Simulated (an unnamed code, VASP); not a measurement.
# One calculation of HCl, two programs

INCAR

```
  PREC = Accurate
  ENCUT = 520
  EDIFF = 1E-6
  ISMEAR = 0
  SIGMA = 0.0191
  LREAL = F
  LASPH = T
  NELM = 100
  ALGO = Fast
  ISIF = 2
  LWAVE = F
  LCHARG = T
  GGA = PE
  LELF = T
  LVHAR = T
  NBANDS = 11
```

Contents of KPOINTS:

```
regular mesh
0
Gamma
  8 8 8
```

POSCAR

```
HCl
1.0
    0.0000000000      2.7739040000      2.7739040000
    2.7739040000      0.0000000000      2.7739040000
    2.7739040000      2.7739040000      0.0000000000
H Cl
1 1
Direct
    0.0000000000      0.0000000000      0.0000000000
    0.5000000000      0.5000000000      0.5000000000
```

Input for the unnamed code:

```yaml
crystal:
  lattice:
    - [0.0, 2.773904, 2.773904]
    - [2.773904, 0.0, 2.773904]
    - [2.773904, 2.773904, 0.0]
  atoms:
    - { symbol: H, position: [0.0, 0.0, 0.0] }
    - { symbol: Cl, position: [0.5, 0.5, 0.5] }
  symmetry: { tolerance: 0.0003 }
kpoints:
  mp_grid: { grid: [8, 8, 8], shift: [0, 0, 0] }
  band_path:
    path:
      - [0.0, 0.0, 0.0]
      - [0.5, 0.0, 0.5]
      - [0.625, 0.25, 0.625]
      - [0.375, 0.375, 0.75]
      - [0.0, 0.0, 0.0]
      - [0.5, 0.5, 0.5]
      - [0.5, 0.25, 0.75]
      - [0.5, 0.0, 0.5]
    npoints: 8
magnetization:
  spin_polarized: false
scf:
  occupations: { method: gaussian, width: 0.0191 }
  lower_state_search: "off"
  max_iter: 200
hamiltonian:
  pseudopotentials: { kind: paw }
  xc: pbe
basis:
  ecutwfc: 420
  fft_grid_basis: typed
output:
  forces: true
  stress: true
  eigenvalues: true
  bader: true
  populations: true
  elf: true
  write_potential: true
  volumetric_format: npy
  dos:
    e_range: [-12, 8]
    de: 0.05
    projected: { site_lists: { Cl: [Cl], H: [H] } }
checkpoint:
  read: saved_state
```

Alike in both runs: task single point; functional PBE; k mesh 8 × 8 × 8; occupations gaussian, width 0.0191 eV; no spin polarisation.

```csv
,VASP,unnamed code
version,VASP 6.6.1,unnamed code
potentials or method,"VASP PAW PBE potentials, release 64 (H, Cl)",PAW plane waves
plane-wave cutoff (eV),520,420
valence electrons in the cell,8,8
```

The unnamed code gave:

- pressure (GPa): -8.6

Problem. Which values does VASP return?

Solution. Pressure (GPa): -8.7.
